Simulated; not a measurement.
Is this BN structure stable?

The cell was found from a structure generator's guess, not taken from experiment.

All numbers below come from DFT PBE, scalar-relativistic, plane waves, PAW. Plane waves to 420 eV, a 12×12×1 mesh through Γ for the 2-atom cell and 0.02 eV Gaussian smearing; no spin polarisation.

The sheet is periodic along a and b; c holds vacuum.

```cif
data_structure
_symmetry_space_group_name_H-M 'P 1'
_symmetry_Int_Tables_number 1
_cell_length_a 2.5121
_cell_length_b 2.5121
_cell_length_c 23.9016
_cell_angle_alpha 90.000
_cell_angle_beta 90.000
_cell_angle_gamma 120.000
_cell_volume 130.62
loop_
_atom_site_label
_atom_site_type_symbol
_atom_site_fract_x
_atom_site_fract_y
_atom_site_fract_z
_atom_site_occupancy
B1 B 0.99404 0.99457 0.31379 1
N1 N 0.66071 0.32791 0.31379 1
```

The zero of energy is the elements' standard structures at the same level (N₂ as a molecule); no fitted shifts are applied.

Q: These tests were run: energy against the elements; random kick, then relaxation without symmetry; phonons on a 3×3×1 q mesh. What do they show?

A:

| test | result |
| --- | --- |
| energy against the elements | −1.250 eV/atom |
| random kick, then relaxation without symmetry | returns |
| phonons on a 3×3×1 q mesh | no imaginary mode on the mesh, but the interpolation dips to 21i cm⁻¹ between its points |

It fails none of these tests outright. Whether a mixture of other phases lies lower isn't tested here. Undecided within the accuracy: phonons on a 3×3×1 q mesh.

The kick test ran on a coarse mesh. The run for the phonons used a 12×12×1 k mesh.

Wall times, where recorded: PBE single point (2 atoms), 2.9 s; PBE cell relaxation (2 runs, 2 atoms), 14 to 21 s each; PBE phonon run, 3 min. They ran on one thread of Intel Xeon 6975P-C (Granite Rapids). Launch command: `dft run input.yaml --threads 1 --pin off --max-ram 2048MiB --backend cpu --events-out ev --progress --plain --runs-dir out`. This isn't a like-for-like benchmark. The hosts were shared, and the program was a development build.
